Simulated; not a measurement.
Energy, volume and coordination in Be3CdSe

All numbers below come from DFT PBE, scalar-relativistic, plane waves, PAW. All cells share a 420 eV cutoff and Γ-centred k meshes spaced at most about 0.3 Å⁻¹ (about 0.25 or finer for metals, 2π included). No spin polarisation.

All energies are static (0 K, no zero-point motion). Rows are sorted by volume; energies count from the lowest form computed. Coordination counts Be or Cd atoms around Se (for each partner element, those within 1.25 times its shortest distance or 1.15 times the sum of covalent radii, where it is the nearest in units of that sum or under 1.3; the shortest distance is added where it is long for a bond).

| row | form | source | atoms | coordination | V (Å³/atom) | gap on mesh (eV) | ΔE (meV/atom) |
| --- | --- | --- | --- | --- | --- | --- | --- |
| 1 | P4mm | invented | 5 | Se 8 | 14.6 | 0 | 0 |
| 2 | P-6m2 | invented | 5 | Se 15 | 14.8 | 0 | 141 |
| 3 | antiperovskite type, Pm-3m | invented | 5 | Se 6 | 17.0 | 0 | 522 |
| 4 | antiperovskite type, Pm-3m | invented | 5 | Se 12 from 3.2 Å | 18.2 | 0 | 733 |
| 5 | P6/mmm | invented | 5 | Se 2 | 20.8 | 0 | ? |

The cell of row 5:

Space group P6/mmm (No. 191). a = 4.744 Å, b = 4.744 Å, c = 5.349 Å, α = 90.00°, β = 90.00°, γ = 120.00°
| atom | site | symmetry | x | y | z |
| --- | --- | --- | --- | --- | --- |
| Be | 3g | mmm | 0.5000 | 0.0000 | 0.5000 |
| Cd | 1b | 6/mmm | 0.0000 | 0.0000 | 0.5000 |
| Se | 1a | 6/mmm | 0.0000 | 0.0000 | 0.0000 |

Problem. Estimate the missing energy, and say where the row ranks.

Solution. 0.34 eV/atom, which puts it above row 2 and below row 3. Counting Be or Cd atoms around Se, row 5 has Se 2 and the lowest form (row 1) has Se 8.

An observed structure of this formula, if there is one, may be missing.

Cells relaxed within their symmetry can be saddle points. Some structure types and database cells were kept out of the candidates from the start, so a known form may be missing.
